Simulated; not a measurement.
**Strain and the gap of CaI2 (CdI2 type)**

CaI2 (CdI2 type), relaxed with r2SCAN+rVV10 in a plane-wave code. Space group P-3m1 (No. 164), trigonal; a = 4.468 Å, c = 6.973 Å in the conventional setting, 40.19 Å³ an atom. Ca is surrounded by 6 I at 3.13 Å; I is surrounded by 3 Ca at 3.13 Å.

The axes x, y and z are those of this cell:
```
Ca I
1.0
     4.46800    0.00000    0.00000
    -2.23400    3.86940    0.00000
     0.00000    0.00000    6.97318
Ca I
1 2
Direct
  0.00000 0.00000 0.00000
  0.33333 0.66667 0.25409
  0.66667 0.33333 0.74591
```

Unstrained: PBE gives an indirect gap of 3.474 eV, from Γ to M; the least direct gap is 4.195 eV at Γ. The r2SCAN gap is indirect, 3.943 eV (Γ to M), below the direct gap of 4.714 eV at k = (0, 1/3, 1/4). HSE06 gives an indirect gap of 4.553 eV, from Γ to M; the least direct gap is 5.207 eV at Γ. Meshes: PBE 6×6×4, r2SCAN 6×6×4, HSE06 6×6×4. Strains are changes of length per length. After each strain the atoms were relaxed again with r2SCAN+rVV10 in this cell and within any symmetry left, so distortions that break it or need a larger cell weren't tested; points keep the names that they have in the unstrained zone. No spin polarisation and no zero-point or thermal motion.

Changes of the least gap in eV (an overlap counts as a negative gap):
```tsv
strain	volume change (%)	space group	PBE	r2SCAN	HSE06
uniaxial +0.36 % along x	+0.4	C2/m	+0.004	+0.004	+0.004
biaxial -3.27 % in x and y, z held	-6.4	P-3m1	-0.094	-0.098	-0.112
```

Uniaxial +0.36 % along x, other directions held. HSE06: the gap goes from 4.553 to 4.558 eV (+0.004 eV); with r2SCAN the top three valence levels at Γ, grouped 1+2 from the top over 237 meV, become 1+1+1 over 251 meV. Stress change with PBE, compression positive: xx -0.11, yy -0.03, zz -0.03 GPa.

Biaxial -3.27 % in x and y, z held. HSE06: the gap goes from 4.553 to 4.441 eV (-0.112 eV); with r2SCAN the top three valence levels at Γ, grouped 1+2 from the top over 237 meV, become 1+2 over 67 meV. Stress change with PBE, compression positive: xx +1.58, yy +1.58, zz +0.69 GPa.

Spin-orbit coupling is left out, which matters wherever the heavy atoms make up the band edges.

Coordinates of k points refer to the reciprocal vectors of the primitive cell of the runs.

The meshes of the hybrids are coarse, so their gaps aren't converged to the digits shown.

The splittings at Γ are without spin-orbit coupling, which is tenths of an eV in such compounds, regroups them and changes the shifts of the gap.

Wall-clock times with 3 atoms in the input: PBE single point (3 runs), 1.6 to 3 s each; r2SCAN single point (3 runs), 3.6 to 6.3 s each; HSE06 single point (3 runs), 78 s to 2.1 min each. They ran on 4 threads of Arm Neoverse V2 (where recorded). The times give a sense of scale, and aren't a controlled comparison. Some hosts were shared, so the times are rough. The program was a development build.
